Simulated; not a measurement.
# LaN (zincblende): gap against strain (epitaxial in the plane normal to [111])

LaN in the zincblende structure, relaxed with r2SCAN in a plane-wave code, then strained (epitaxial in the plane normal to [111]; changes of length per length, axes as in the cell below) with the atoms relaxed again within the symmetry that is left. Space group F-43m (No. 216), cubic; a = 5.605 Å in the conventional setting, 22.01 Å³ an atom. La has 4 N at 2.43 Å; N has 4 La at 2.43 Å. All values are calculated for a non-magnetic cell, which may be hypothetical.

```yaml
crystal:
  lattice:
    - [0.00000, 2.80238, 2.80238]
    - [2.80238, 0.00000, 2.80238]
    - [2.80238, 2.80238, 0.00000]
  atoms:
    - { symbol: La, position: [0.00000, 0.00000, 0.00000] }
    - { symbol: N, position: [0.25000, 0.25000, 0.25000] }
```

Gaps are the least over each mesh (PBE 8×8×8, r2SCAN 8×8×8, HSE06 6×6×6 when unstrained) and the special points, which keep their unstrained names; stress is the change from the unstrained cell, compression positive.

```
strain (%)  free normal strain (%)  gap, PBE (eV)  gap, r2SCAN (eV)  gap, HSE06 (eV)  edges, HSE06  in-plane stress, r2SCAN (GPa)  energy rise, r2SCAN (meV/atom)
     -3.75                   +3.75          1.241             1.590            2.253         X → Γ                          +5.25                            26.2
     -1.61                   +1.65          1.179             1.520            2.183         X → Γ                          +2.16                             4.7
     -1.05                   +1.11          1.173             1.513            2.175         X → Γ                          +1.35                             2.0
       0.0                    0.00          1.172             1.510            2.170         X → Γ                           0.00                             0.0
      +1.5                   -1.60          1.154             1.490            2.145         X → Γ                          -1.84                             3.8
```

Between zero and the nearest strains the slope of the HSE06 gap against strain is -0.005 eV per percent for negative and -0.016 for positive strain.

The runs are scalar-relativistic, without spin-orbit coupling.

The meshes of the hybrids are coarse, so their gaps aren't converged to the digits shown.

Time and hardware: 18 timed runs behind this (inputs of 2 atoms) needed 1.3 to 77 s of wall time each (median 3.7 s), on 2 to 4 threads of Arm Neoverse V1 (where recorded). For example: PBE single point (4 runs), 1.3 to 1.6 s each on 4 threads; PBE band structure, 1.9 s on 2 threads; r2SCAN single point (5 runs), 2.8 to 3.9 s each on 2 to 4 threads; PBE relaxation, 5.8 s on 2 threads; r2SCAN relaxation, 8.4 s on 2 threads; HSE06 single point (5 runs), 39 to 77 s each on 2 to 4 threads. The times give a sense of scale, and aren't a controlled comparison. Some hosts were shared, so the times are rough. The program was a development build.
